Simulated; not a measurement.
A plane-wave DFT run (scalar-relativistic PAW potentials unless the input names others): input and command.

```yaml
crystal:
  lattice:
    - [2.6500952043, 1.5300331796, 3.3332481497]
    - [-2.6500952043, 1.5300331796, 3.3332481497]
    - [0.0, -3.0600663591, 3.3332481497]
  atoms:
    - { symbol: Hf, position: [0.5, 0.5, 0.5] }
    - { symbol: Hf, position: [0.0, 0.0, 0.0] }
    - { symbol: B, position: [0.9335259769, 0.5664740231, 0.75] }
    - { symbol: B, position: [0.75, 0.9335259769, 0.5664740231] }
    - { symbol: B, position: [0.5664740231, 0.75, 0.9335259769] }
    - { symbol: B, position: [0.0664740231, 0.4335259769, 0.25] }
    - { symbol: B, position: [0.25, 0.0664740231, 0.4335259769] }
    - { symbol: B, position: [0.4335259769, 0.25, 0.0664740231] }
basis:
  ecutwfc: 420
kpoints:
  mp_grid: { grid: [9, 9, 9] }
hamiltonian:
  xc: pbe
scf:
  occupations: { method: methfessel_paxton, width: 5.0 }
  max_iter: 75
output:
  forces: true
  eigenvalues: true
  stress: true
```

```bash
dft run input.yaml --threads 1 --pin off --max-ram 2560MiB --backend cpu --events-out ev --progress --plain --runs-dir out
```

Abridged log:
```
band count auto-derived: 76 (N_el = 70.0; filled up to band 35; 43 by the electrons, moments and atoms)
Pseudopotentials: kind: paw
Pseudopotential: Hf, paw, valence charge 26, recommended cutoff 420 eV (normal)
Pseudopotential: B, paw, valence charge 3, recommended cutoff 420 eV (normal)
Functional definition: PBE
Crystal: 8 atoms, lattice volume = 81.093 Å³
Basis set: ecut = 420 eV, 1583 PW (Γ), exchange–correlation on 64×64×64 points (8 copies of the dense FFT grid, shifted against one another)
Bands: 76, of which v1, the nominal top of the filled ones, is band 35 counted from 1 (34 counted from 0)
Symmetry: 12 space group operations
Space group: R-3c (ITA 167), of the structure as read, at distance tolerance 4.3e-5 Å
k-points: 85 of 729
Initial density: superposition of atomic densities (neutral atoms: chi_scale 0, normalization atom), corrected by the library's trained network
Initial wavefunctions: pseudopotential atomic-orbital guess
Functional: x = pbe(κ = 0.804, μ = 0.21951497), c = pbe(β = 0.06672455)
SCF iter   1: F=—  HF=-32374.523958 eV  |F-HF|=—  |Δ(HF+E_count)|=         —  Δρ=7.58e-3  dr2=3.01e-2  ethr=1.77e-3  ⟨swp⟩=7.2  Hψ=27475  notcnv=0
SCF iter   2: F=—  HF=-32374.515905 eV  |F-HF|=—  |Δ(HF+E_count)|=   8.05e-3  S|Δr|=    0.00e0  Δρ=4.43e-3  dr2=1.08e-2  ethr=4.29e-5  ⟨swp⟩=2.0  Hψ=8718  notcnv=0
SCF iter   3: F=—  HF=-32374.515192 eV  |F-HF|=—  |Δ(HF+E_count)|=   7.13e-4  S|Δr|=    0.00e0  Δρ=2.13e-3  dr2=2.62e-3  ethr=1.54e-5  ⟨swp⟩=1.0  Hψ=6460  notcnv=0
SCF iter   4: F=—  HF=-32374.514742 eV  |F-HF|=—  |Δ(HF+E_count)|=   4.50e-4  S|Δr|=    0.00e0  Δρ=3.03e-4  dr2=6.02e-5  ethr=3.75e-6  ⟨swp⟩=3.0  Hψ=10114  notcnv=0
SCF iter   5: F=—  HF=-32374.514738 eV  |F-HF|=—  |Δ(HF+E_count)|=   3.74e-6  S|Δr|=    0.00e0  Δρ=8.17e-5  dr2=3.99e-6  ethr=8.60e-8  ⟨swp⟩=2.0  Hψ=8476  notcnv=0
SCF iter   6: F=—  HF=-32374.514734 eV  |F-HF|=—  |Δ(HF+E_count)|=   4.01e-6  S|Δr|=    0.00e0  Δρ=1.31e-5  dr2=1.15e-7  ethr=5.70e-9  ⟨swp⟩=2.2  Hψ=10106  notcnv=0
SCF iter   7: F=-32374.514734 eV  HF=-32374.514734 eV  |F-HF|=3.65e-8  |Δ(HF+E_count)|=   1.28e-8  S|Δr|=    0.00e0  Δρ=4.31e-6  dr2=1.25e-8  ethr=1.43e-10  ⟨swp⟩=6.7  Hψ=23829  notcnv=0
SCF 1 converged in 7 iterations: F = -32374.514734 eV  dr2 = 1.25e-8
SCF converged after 7 iterations
Stability not checked: this state was not tested for a lower state beside it, because cold or Methfessel-Paxton smearing, or corrected tetrahedra, fill the levels in a way that the test cannot read (fill_not_monotonic; see scf.lower_state_search)
Free energy (F): -32374.514734 eV
Harris-Foulkes:  -32374.514734 eV  (|F-HF|=3.65e-8)
Internal energy: -32375.099344 eV  (E = F + TS)
E sigma→0 (E₀):  -32374.660887 eV
Entropy (-TS):   0.584610 eV (73.076 meV/atom)
Fermi energy:    16.461897 eV
--- Forces (eV/Å), atoms counted from 1 ---
  atom   1  Hf     0.00000000     0.00000000     0.00000000
  atom   2  Hf     0.00000000     0.00000000     0.00000000
  atom   3  B     -0.26172288     0.00000000     0.00000000
  atom   4  B      0.13086144    -0.22665867     0.00000000
  atom   5  B      0.13086144     0.22665867     0.00000000
  atom   6  B      0.26172288     0.00000000     0.00000000
  atom   7  B     -0.13086144     0.22665867     0.00000000
  atom   8  B     -0.13086144    -0.22665867     0.00000000
--- Stress (GPa, compression-positive) ---
        8.828661       0.000000       0.000000
        0.000000       8.828661       0.000000
        0.000000       0.000000      -6.510532
  P = ⅓ Tr σ = 3.7156 GPa (37.156 kbar)
```

**Question.** Find the fault.

**Answer.** The fault is a smearing of electronvolts (scf.occupations: {"method": "gaussian", "width": 0.1} → {"method": "methfessel_paxton", "width": 5.0}, the first being the value of the sound run). Setting it back cures it. The run converged all the same, with an energy at zero smearing 91.55 meV/atom above the reference's, pressure 3.72 GPa, largest force 0.262 eV/Å, no gap on the mesh, so convergence alone doesn't show that an input is right. A reference run on usual settings, whose relaxation ended at this geometry, converged, and the end of its own relaxation has pressure 0.02 GPa, largest force 0.002 eV/Å, no gap on the mesh.

Run times: of two timed runs behind this (inputs of 8 atoms), the shorter took 50 s of wall time and the longer 2.3 min, on one thread (processor not recorded). For example: PBE cell relaxation, 2.3 min. The program was a development build.
